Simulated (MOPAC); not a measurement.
# GaN at PM7: moving one setting at a time

Which settings matter? One reference run, then one change at a time; some changes are unwise on purpose.

Program: MOPAC 23.2.5. Level of theory: PM7, atoms fixed, no spin polarisation. These are calculated values, not measurements.

### 1 The structure to begin with

It takes space group P-6m2 (No. 187, hexagonal). The conventional cell has a = 3.181 Å, b = 3.181 Å, c = 24.600 Å, α = 90.00°, β = 90.00°, γ = 120.00°. Ga (site symmetry -6m2) has 3 N at 1.84 Å as nearest neighbours. N (site symmetry -6m2) has 3 Ga at 1.84 Å as nearest neighbours.

Structure file:

```
CELL_PARAMETERS angstrom
3.18064 0.00000 0.00000
-1.59032 2.75452 0.00000
0.00000 0.00000 24.60000
ATOMIC_POSITIONS crystal
Ga 0.33333 0.66667 0.33333
N 0.66667 0.33333 0.33333
```

The cell holds a single layer (honeycomb monolayer) with vacuum along c; the form is built, and need not be the compound's stable one.

### 2 The reference run

The gap of PM6 and PM7 is a difference of Hartree-Fock-like orbital energies, with no screening; it often comes out too large, and it hangs on the parameters.

run.mop

```
PM7 1SCF GRADIENTS AUX(PRECISION=6) THREADS=1
crystal as a cluster of 3x3x1 conventional cells

Ga -0.000000 1 1.836346 1 8.200000 1
N 1.590322 1 0.918173 1 8.200000 1
Ga -1.590322 1 4.590864 1 8.200000 1
N -0.000000 1 3.672692 1 8.200000 1
Ga -3.180644 1 7.345383 1 8.200000 1
N -1.590322 1 6.427210 1 8.200000 1
Ga 3.180644 1 1.836346 1 8.200000 1
N 4.770966 1 0.918173 1 8.200000 1
Ga 1.590322 1 4.590864 1 8.200000 1
N 3.180644 1 3.672692 1 8.200000 1
Ga -0.000000 1 7.345383 1 8.200000 1
N 1.590322 1 6.427210 1 8.200000 1
Ga 6.361288 1 1.836346 1 8.200000 1
N 7.951610 1 0.918173 1 8.200000 1
Ga 4.770966 1 4.590864 1 8.200000 1
N 6.361288 1 3.672692 1 8.200000 1
Ga 3.180644 1 7.345383 1 8.200000 1
N 4.770966 1 6.427210 1 8.200000 1
Tv 9.541932 1 0.000000 1 0.000000 1
Tv -4.770966 1 8.263556 1 0.000000 1
```

Command:

```bash
mopac run.mop
```

The program printed, shortened:

```text
[...]
           Empirical Formula: N9 Ga9  =    18 atoms
[...]
     SCF FIELD WAS ACHIEVED
[...]
                                                       MOPAC v23.2.5 Linux
          FINAL HEAT OF FORMATION =         10.69923 KCAL/MOL =      44.76557 KJ/MOL
          GRADIENT NORM           =         20.20025          =       4.76124 PER ATOM
          IONIZATION POTENTIAL    =          8.596696 EV
          HOMO LUMO ENERGIES (EV) =         -8.597 -3.191
          NO. OF FILLED LEVELS    =         36
          MOLECULAR WEIGHT        =        753.6753         POINT GROUP:  C2v
          SCF CALCULATIONS        =          1
          WALL-CLOCK TIME         =      0.084 SECONDS
          COMPUTATION TIME        =      0.083 SECONDS
[...]
                             CARTESIAN COORDINATES
   1   Ga       -0.000000000     1.836346000     8.200000000
   2    N        1.590322000     0.918173000     8.200000000
   3   Ga       -1.590322000     4.590864000     8.200000000
   4    N       -0.000000000     3.672692000     8.200000000
   5   Ga       -3.180644000     7.345383000     8.200000000
   6    N       -1.590322000     6.427210000     8.200000000
   7   Ga        3.180644000     1.836346000     8.200000000
   8    N        4.770966000     0.918173000     8.200000000
   9   Ga        1.590322000     4.590864000     8.200000000
  10    N        3.180644000     3.672692000     8.200000000
  11   Ga       -0.000000000     7.345383000     8.200000000
  12    N        1.590322000     6.427210000     8.200000000
  13   Ga        6.361288000     1.836346000     8.200000000
[...]
              NET ATOMIC CHARGES AND DIPOLE CONTRIBUTIONS
  ATOM NO.   TYPE          CHARGE      No. of ELECS.   s-Pop       p-Pop
    1         Ga           0.803267        2.1967     0.94069     1.25604
    2          N          -0.803436        5.8034     1.60741     4.19603
    3         Ga           0.803065        2.1969     0.94111     1.25582
    4          N          -0.803045        5.8030     1.60788     4.19517
    5         Ga           0.803394        2.1966     0.94016     1.25645
    6          N          -0.803071        5.8031     1.60770     4.19537
    7         Ga           0.803226        2.1968     0.94096     1.25581
    8          N          -0.803752        5.8038     1.60731     4.19645
    9         Ga           0.803075        2.1969     0.94133     1.25559
   10          N          -0.802577        5.8026     1.60819     4.19439
   11         Ga           0.803147        2.1969     0.94059     1.25626
   12          N          -0.802885        5.8029     1.60782     4.19506
[...]
 * JOB ENDED NORMALLY *
[...]
```

Run time: 0.12 s. Hardware: 1 thread of Arm Neoverse V2, shared host; peak memory 0.014 GiB.

Gap 5.41 eV. The 18 atoms of the cluster fold only a few k-points onto the zone centre, so gap and energy may not be converged in the cluster's size.

### 3 Change: method = PM6-ORG

run.mop, as its differences from that of step 2:

```diff
@@ -1,2 +1,2 @@
-PM7 1SCF GRADIENTS AUX(PRECISION=6) THREADS=1
+PM6-ORG 1SCF GRADIENTS AUX(PRECISION=6) THREADS=1
 crystal as a cluster of 3x3x1 conventional cells
```

Command:

```bash
mopac run.mop
```

The program printed:

```text
[... start of the log left out ...]
     6         N         -1.5903      6.4272      8.2000
     7        Ga          3.1806      1.8363      8.2000
     8         N          4.7710      0.9182      8.2000
     9        Ga          1.5903      4.5909      8.2000
    10         N          3.1806      3.6727      8.2000
    11        Ga         -0.0000      7.3454      8.2000
    12         N          1.5903      6.4272      8.2000
    13        Ga          6.3613      1.8363      8.2000
    14         N          7.9516      0.9182      8.2000
    15        Ga          4.7710      4.5909      8.2000
    16         N          6.3613      3.6727      8.2000
    17        Ga          3.1806      7.3454      8.2000
    18         N          4.7710      6.4272      8.2000

          DATA ARE NOT AVAILABLE FOR ELEMENT NO. 31

          Parameters for some elements are missing

           Empirical Formula: N9 Ga9  =    18 atoms

 ******************************************************************************
 *                                                                            *
 *     Error and normal termination messages reported in this calculation     *
 *                                                                            *
 * Parameters for some elements are missing                                   *
 * JOB ENDED NORMALLY                                                         *
 *                                                                            *
 ******************************************************************************

 TOTAL JOB TIME:             0.00 SECONDS

 == MOPAC DONE ==
```

Wall time 0.03 s (1 thread of Arm Neoverse V2, shared host); peak memory 0.015 GiB.

The program refused the job: «Parameters for some elements are missing».

### 4 Change: method = MNDO

run.mop, as its differences from that of step 3:

```diff
@@ -1,2 +1,2 @@
-PM6-ORG 1SCF GRADIENTS AUX(PRECISION=6) THREADS=1
+MNDO 1SCF GRADIENTS AUX(PRECISION=6) THREADS=1
 crystal as a cluster of 3x3x1 conventional cells
```

Command:

```bash
mopac run.mop
```

The program printed, shortened:

```text
[...]
           Empirical Formula: N9 Ga9  =    18 atoms
[...]
     SCF FIELD WAS ACHIEVED
[...]
                                                       MOPAC v23.2.5 Linux
          FINAL HEAT OF FORMATION =       -753.32042 KCAL/MOL =   -3151.89263 KJ/MOL
          GRADIENT NORM           =        197.07842          =       46.45183 PER ATOM
          IONIZATION POTENTIAL    =          5.349865 EV
          HOMO LUMO ENERGIES (EV) =         -5.350 -0.840
          NO. OF FILLED LEVELS    =         36
          MOLECULAR WEIGHT        =        753.6753         POINT GROUP:  C2v
          SCF CALCULATIONS        =          1
          WALL-CLOCK TIME         =      0.271 SECONDS
          COMPUTATION TIME        =      0.270 SECONDS
[...]
              NET ATOMIC CHARGES AND DIPOLE CONTRIBUTIONS
  ATOM NO.   TYPE          CHARGE      No. of ELECS.   s-Pop       p-Pop
    1         Ga           0.913617        2.0864     0.24320     1.84319
    2          N          -0.925001        5.9250     1.76043     4.16457
    3         Ga           0.950266        2.0497     0.24158     1.80815
    4          N          -0.925648        5.9256     1.76025     4.16540
    5         Ga           0.910942        2.0891     0.24359     1.84546
    6          N          -0.924675        5.9247     1.76039     4.16428
    7         Ga           0.950353        2.0496     0.24143     1.80822
    8          N          -0.925106        5.9251     1.76046     4.16465
    9         Ga           0.911587        2.0884     0.24356     1.84485
   10          N          -0.924781        5.9248     1.76061     4.16417
   11         Ga           0.913456        2.0865     0.24349     1.84306
   12          N          -0.925215        5.9252     1.76013     4.16508
[...]
 * JOB ENDED NORMALLY *
[...]
```

Wall time 0.3 s (1 thread of Arm Neoverse V2, shared host); peak memory 0.014 GiB.

Totals of another method or basis aren't compared here.

### 5 Change: method = PM3

run.mop, as its differences from that of step 4:

```diff
@@ -1,2 +1,2 @@
-MNDO 1SCF GRADIENTS AUX(PRECISION=6) THREADS=1
+PM3 1SCF GRADIENTS AUX(PRECISION=6) THREADS=1
 crystal as a cluster of 3x3x1 conventional cells
```

Command:

```bash
mopac run.mop
```

The program printed, shortened:

```text
[...]
           Empirical Formula: N9 Ga9  =    18 atoms
[...]
     SCF FIELD WAS ACHIEVED
[...]
                                                       MOPAC v23.2.5 Linux
          FINAL HEAT OF FORMATION =        300.82247 KCAL/MOL =    1258.64121 KJ/MOL
          GRADIENT NORM           =        103.83428          =       24.47398 PER ATOM
          IONIZATION POTENTIAL    =          9.423526 EV
          HOMO LUMO ENERGIES (EV) =         -9.424 -3.576
          NO. OF FILLED LEVELS    =         36
          MOLECULAR WEIGHT        =        753.6753         POINT GROUP:  C2v
          SCF CALCULATIONS        =          1
          WALL-CLOCK TIME         =      0.395 SECONDS
          COMPUTATION TIME        =      0.393 SECONDS
[...]
              NET ATOMIC CHARGES AND DIPOLE CONTRIBUTIONS
  ATOM NO.   TYPE          CHARGE      No. of ELECS.   s-Pop       p-Pop
    1         Ga           0.431225        2.5688     1.08689     1.48189
    2          N          -0.434836        5.4348     1.60808     3.82675
    3         Ga           0.437552        2.5624     1.08887     1.47358
    4          N          -0.435391        5.4354     1.60985     3.82554
    5         Ga           0.436218        2.5638     1.08676     1.47702
    6          N          -0.434977        5.4350     1.60936     3.82562
    7         Ga           0.434135        2.5659     1.08792     1.47795
    8          N          -0.435865        5.4359     1.60771     3.82815
    9         Ga           0.438235        2.5618     1.08926     1.47251
   10          N          -0.434569        5.4346     1.61102     3.82355
   11         Ga           0.434260        2.5657     1.08674     1.47900
   12          N          -0.434567        5.4346     1.60906     3.82550
[...]
 * JOB ENDED NORMALLY *
[...]
```

Wall time 0.43 s (1 thread of Arm Neoverse V2, shared host); peak memory 0.015 GiB.

Totals of another method or basis aren't compared here.

### 6 Change: method = AM1

run.mop, as its differences from that of step 5:

```diff
@@ -1,2 +1,2 @@
-PM3 1SCF GRADIENTS AUX(PRECISION=6) THREADS=1
+AM1 1SCF GRADIENTS AUX(PRECISION=6) THREADS=1
 crystal as a cluster of 3x3x1 conventional cells
```

Command:

```bash
mopac run.mop
```

The program printed, shortened:

```text
[...]
           Empirical Formula: N9 Ga9  =    18 atoms
[...]
     SCF FIELD WAS ACHIEVED
[...]
                                                       MOPAC v23.2.5 Linux
          FINAL HEAT OF FORMATION =        252.60204 KCAL/MOL =    1056.88694 KJ/MOL
          GRADIENT NORM           =          5.24774          =       1.23690 PER ATOM
          IONIZATION POTENTIAL    =          7.651986 EV
          HOMO LUMO ENERGIES (EV) =         -7.652 -2.867
          NO. OF FILLED LEVELS    =         36
          MOLECULAR WEIGHT        =        753.6753         POINT GROUP:  C2v
          SCF CALCULATIONS        =          1
          WALL-CLOCK TIME         =      0.129 SECONDS
          COMPUTATION TIME        =      0.126 SECONDS
[...]
              NET ATOMIC CHARGES AND DIPOLE CONTRIBUTIONS
  ATOM NO.   TYPE          CHARGE      No. of ELECS.   s-Pop       p-Pop
    1         Ga           0.659377        2.3406     0.23523     2.10539
    2          N          -0.659516        5.6595     1.63700     4.02251
    3         Ga           0.659386        2.3406     0.23506     2.10555
    4          N          -0.659262        5.6593     1.63709     4.02217
    5         Ga           0.659527        2.3405     0.23493     2.10554
    6          N          -0.659487        5.6595     1.63699     4.02250
    7         Ga           0.659386        2.3406     0.23519     2.10543
    8          N          -0.659777        5.6598     1.63703     4.02275
    9         Ga           0.659381        2.3406     0.23514     2.10548
   10          N          -0.658876        5.6589     1.63713     4.02174
   11         Ga           0.659443        2.3406     0.23503     2.10553
   12          N          -0.659416        5.6594     1.63698     4.02244
[...]
 * JOB ENDED NORMALLY *
[...]
```

Wall time 0.16 s (1 thread of Arm Neoverse V2, shared host); peak memory 0.015 GiB.

Totals of another method or basis aren't compared here.

### 7 Change: SCFCRT = 1e-2

run.mop, as its differences from that of step 6:

```diff
@@ -1,2 +1,2 @@
-AM1 1SCF GRADIENTS AUX(PRECISION=6) THREADS=1
+PM7 1SCF SCFCRT=1.D-2 GRADIENTS AUX(PRECISION=6) THREADS=1
 crystal as a cluster of 3x3x1 conventional cells
```

Command:

```bash
mopac run.mop
```

The program printed, shortened:

```text
[...]
           Empirical Formula: N9 Ga9  =    18 atoms
[...]
     SCF FIELD WAS ACHIEVED
[...]
                                                       MOPAC v23.2.5 Linux
          FINAL HEAT OF FORMATION =         10.70038 KCAL/MOL =      44.77041 KJ/MOL
          GRADIENT NORM           =         20.12828          =       4.74428 PER ATOM
          IONIZATION POTENTIAL    =          8.595987 EV
          HOMO LUMO ENERGIES (EV) =         -8.596 -3.191
          NO. OF FILLED LEVELS    =         36
          MOLECULAR WEIGHT        =        753.6753         POINT GROUP:  C2v
          SCF CALCULATIONS        =          1
          WALL-CLOCK TIME         =      0.084 SECONDS
          COMPUTATION TIME        =      0.080 SECONDS
[...]
              NET ATOMIC CHARGES AND DIPOLE CONTRIBUTIONS
  ATOM NO.   TYPE          CHARGE      No. of ELECS.   s-Pop       p-Pop
    1         Ga           0.803936        2.1961     0.94095     1.25512
    2          N          -0.804103        5.8041     1.60737     4.19673
    3         Ga           0.803727        2.1963     0.94136     1.25491
    4          N          -0.803710        5.8037     1.60784     4.19587
    5         Ga           0.804071        2.1959     0.94041     1.25552
    6          N          -0.803741        5.8037     1.60766     4.19608
    7         Ga           0.803888        2.1961     0.94121     1.25490
    8          N          -0.804419        5.8044     1.60727     4.19715
    9         Ga           0.803730        2.1963     0.94158     1.25469
   10          N          -0.803239        5.8032     1.60815     4.19509
   11         Ga           0.803819        2.1962     0.94084     1.25534
   12          N          -0.803553        5.8036     1.60778     4.19577
[...]
 * JOB ENDED NORMALLY *
[...]
```

Run time: 0.12 s. Hardware: 1 thread of Arm Neoverse V2, shared host; peak memory 0.014 GiB.

Against the reference run the gap moves by 0.00 eV and the energy by 0.0 meV/atom.

### 8 Change: cluster = 1x1x1

run.mop

```
PM7 1SCF GRADIENTS AUX(PRECISION=6) THREADS=1
crystal as a cluster of 1x1x1 conventional cells

Ga -0.000000 1 1.836346 1 8.200000 1
N 1.590322 1 0.918173 1 8.200000 1
Tv 3.180644 1 0.000000 1 0.000000 1
Tv -1.590322 1 2.754519 1 0.000000 1
```

Command:

```bash
mopac run.mop
```

The program printed, shortened:

```text
[...]
           Empirical Formula: N Ga  =     2 atoms
[...]
     SCF FIELD WAS ACHIEVED
[...]
                                                       MOPAC v23.2.5 Linux
          FINAL HEAT OF FORMATION =         25.47515 KCAL/MOL =     106.58805 KJ/MOL
          GRADIENT NORM           =        681.47615          =       481.87642 PER ATOM
          IONIZATION POTENTIAL    =         10.858008 EV
          HOMO LUMO ENERGIES (EV) =        -10.858 -3.576
          NO. OF FILLED LEVELS    =          4
          MOLECULAR WEIGHT        =         83.7417         POINT GROUP:  C*v
          SCF CALCULATIONS        =          1
          WALL-CLOCK TIME         =      0.027 SECONDS
          COMPUTATION TIME        =      0.024 SECONDS
[...]
                             CARTESIAN COORDINATES
   1   Ga       -0.000000000     1.836346000     8.200000000
   2    N        1.590322000     0.918173000     8.200000000
           Empirical Formula: N Ga  =     2 atoms
[...]
              NET ATOMIC CHARGES AND DIPOLE CONTRIBUTIONS
  ATOM NO.   TYPE          CHARGE      No. of ELECS.   s-Pop       p-Pop
    1         Ga           0.482399        2.5176     1.99377     0.52383
    2          N          -0.482399        5.4824     1.99778     3.48462
[...]
 * JOB ENDED NORMALLY *
[...]
```

Wall time 0.06 s (1 thread of Arm Neoverse V2, shared host); peak memory 0.015 GiB.

Against the reference run the gap moves by +1.88 eV and the energy by +526.6 meV/atom. One cell at the zone centre alone can't describe the crystal.

### 9 Change: cluster = 4x4x1

run.mop

```
PM7 1SCF GRADIENTS AUX(PRECISION=6) THREADS=1
crystal as a cluster of 4x4x1 conventional cells

Ga -0.000000 1 1.836346 1 8.200000 1
N 1.590322 1 0.918173 1 8.200000 1
Ga -1.590322 1 4.590864 1 8.200000 1
N -0.000000 1 3.672692 1 8.200000 1
Ga -3.180644 1 7.345383 1 8.200000 1
N -1.590322 1 6.427210 1 8.200000 1
Ga -4.770966 1 10.099902 1 8.200000 1
N -3.180644 1 9.181729 1 8.200000 1
Ga 3.180644 1 1.836346 1 8.200000 1
N 4.770966 1 0.918173 1 8.200000 1
Ga 1.590322 1 4.590864 1 8.200000 1
N 3.180644 1 3.672692 1 8.200000 1
Ga -0.000000 1 7.345383 1 8.200000 1
N 1.590322 1 6.427210 1 8.200000 1
Ga -1.590322 1 10.099902 1 8.200000 1
N -0.000000 1 9.181729 1 8.200000 1
Ga 6.361288 1 1.836346 1 8.200000 1
N 7.951610 1 0.918173 1 8.200000 1
Ga 4.770966 1 4.590864 1 8.200000 1
N 6.361288 1 3.672692 1 8.200000 1
Ga 3.180644 1 7.345383 1 8.200000 1
N 4.770966 1 6.427210 1 8.200000 1
Ga 1.590322 1 10.099902 1 8.200000 1
N 3.180644 1 9.181729 1 8.200000 1
Ga 9.541932 1 1.836346 1 8.200000 1
N 11.132255 1 0.918173 1 8.200000 1
Ga 7.951610 1 4.590864 1 8.200000 1
N 9.541932 1 3.672692 1 8.200000 1
Ga 6.361288 1 7.345383 1 8.200000 1
N 7.951610 1 6.427210 1 8.200000 1
Ga 4.770966 1 10.099902 1 8.200000 1
N 6.361288 1 9.181729 1 8.200000 1
Tv 12.722577 1 0.000000 1 0.000000 1
Tv -6.361288 1 11.018075 1 0.000000 1
```

Command:

```bash
mopac run.mop
```

The program printed, shortened:

```text
[...]
           Empirical Formula: N16 Ga16  =    32 atoms
[...]
     SCF FIELD WAS ACHIEVED
[...]
                                                       MOPAC v23.2.5 Linux
          FINAL HEAT OF FORMATION =         -7.65389 KCAL/MOL =     -32.02387 KJ/MOL
          GRADIENT NORM           =         19.38257          =       3.42639 PER ATOM
          IONIZATION POTENTIAL    =          9.035223 EV
          HOMO LUMO ENERGIES (EV) =         -9.035 -3.357
          NO. OF FILLED LEVELS    =         64
          MOLECULAR WEIGHT        =       1339.8672         POINT GROUP:  C2v
          SCF CALCULATIONS        =          1
          WALL-CLOCK TIME         =      0.184 SECONDS
          COMPUTATION TIME        =      0.183 SECONDS
[...]
              NET ATOMIC CHARGES AND DIPOLE CONTRIBUTIONS
  ATOM NO.   TYPE          CHARGE      No. of ELECS.   s-Pop       p-Pop
    1         Ga           0.810891        2.1891     0.96327     1.22584
    2          N          -0.810891        5.8109     1.61974     4.19115
    3         Ga           0.810887        2.1891     0.96327     1.22584
    4          N          -0.810876        5.8109     1.61975     4.19113
    5         Ga           0.810891        2.1891     0.96326     1.22585
    6          N          -0.810891        5.8109     1.61974     4.19115
    7         Ga           0.810895        2.1891     0.96325     1.22585
    8          N          -0.810907        5.8109     1.61973     4.19118
    9         Ga           0.810889        2.1891     0.96327     1.22584
   10          N          -0.810882        5.8109     1.61974     4.19114
   11         Ga           0.810886        2.1891     0.96328     1.22584
   12          N          -0.810867        5.8109     1.61975     4.19111
[...]
 * JOB ENDED NORMALLY *
[...]
```

Wall time 0.23 s (1 thread of Arm Neoverse V2, shared host); peak memory 0.015 GiB.

Against the reference run the gap moves by +0.27 eV and the energy by -36.1 meV/atom. Another cluster folds other k-points onto the zone centre, and changes which images the real-space sums reach.

### 10 Results

| change | ends | gap (eV) | energy (meV/atom) | pressure (GPa) | time |
| --- | --- | --- | --- | --- | --- |
| none | converged | 5.41 | 0 | – | 0.12 s |
| method = PM6-ORG | refused | – | – | – | 0.03 s |
| method = MNDO | converged | -0.90 | – | – | 0.3 s |
| method = PM3 | converged | +0.44 | – | – | 0.43 s |
| method = AM1 | converged | -0.62 | – | – | 0.16 s |
| SCFCRT = 1e-2 | converged | 0.00 | 0.0 | – | 0.12 s |
| cluster = 1x1x1 | converged | +1.88 | +526.6 | – | 0.06 s |
| cluster = 4x4x1 | converged | +0.27 | -36.1 | – | 0.23 s |

The first row holds values, the others changes from it. Keys are the program's: temperature in eV (tblite) or K (CP2K), cutoffs in Ry, CUTOFP in Å. Among the numerical settings, cluster = 1x1x1 moves the energy most (+526.6 meV/atom). 1 of the 7 changes gave no result. The changed runs test settings; they are no properties of the crystal.
